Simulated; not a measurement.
An input (plane waves, PAW) for CsCl-type EuN that has something wrong with it:

```yaml
crystal:
  lattice:
    - [3.0730856431, 0.0, 0.0]
    - [0.0, 3.0730856431, 0.0]
    - [0.0, 0.0, 3.0730856431]
  atoms:
    - { symbol: Eu, position: [0.0, 0.0, 0.0], spin: 6.0 }
    - { symbol: "N", position: [0.5, 0.5, 0.5] }
basis:
  ecutwfc: 420
  ecutrho_ratio: 4
kpoints:
  mp_grid: { grid: [12, 12, 12] }
hamiltonian:
  xc: lda+u
scf:
  occupations: { method: gaussian, width: 0.05 }
  max_iter: 100
output:
  forces: true
  stress: true
magnetization:
  spin_polarized: true
```

Launched as:
```sh
dft run input.yaml --threads 2 --pin off --max-ram 2662MiB --backend cpu --events-out ev --progress --plain --runs-dir out
```

What is wrong with it?

An unknown functional. Against the sound input: hamiltonian.xc: "pbe" → "lda+u" (the cap on iterations is only a precaution).

What the program printed:

```
Error: YAML parse error: error: line 15 column 7: hamiltonian.xc: unknown variant `lda+u`, expected one of `lda`, `lda-pw`, `pw92`, `pbe`, `pbesol`, `rpbe`, `revpbe`, `blyp`, `pbe0`, `revpbe0`, `b3lyp`, `b3lyp5`, `hse06`, `wpbeh`, `hiss`, `lc_wpbe`, `cam_b3lyp`, `hf`, `r2scan`, `r2scanh`, `r2scan0`, `r2scan50`
  --> <input>:15:7
   |
```

The input was refused before any iteration. Run time: 0.02 s on 2 threads of Arm Neoverse V1, with other jobs on the host, peak memory 0.022 GiB. The run before the change (PBE, 420 eV, 12×12×12 mesh) gave:

| run | P (GPa) | gap on the mesh (eV) | cell moment (μB) | largest force component (eV/Å) |
| --- | --- | --- | --- | --- |
| sound | 0.0 | metal | 6.00 | 0.000 |

The two runs also differ in their start: the sound one had the moments 6.99, 0.00 μB typed, and went on from the state of an earlier run.

The start was a prototype's sites filled with these elements. The Crystallography Open Database lists the compound in space group Fm-3m (rock salt), so this is a trial structure.

Of that run: Without a U the 4f levels of Eu lie too near the Fermi level, so their share of the states there, and what hangs on it, is overstated. The run wasn't fully tested for a lower electronic state. A displaced or strained copy of the relaxed cell lay 1.5 meV/atom lower, so the structure isn't a true minimum at this level, unless the mesh, which matters in a metal, makes it so. For an f⁶ shell, the formal count of Eu here, Hund's rules give L = S = 3 and J = 0, a non-magnetic ion. Spin-polarised DFT, with or without U, favours a large spin moment instead, a known failure, so moments and magnetic energies here aren't predictions.
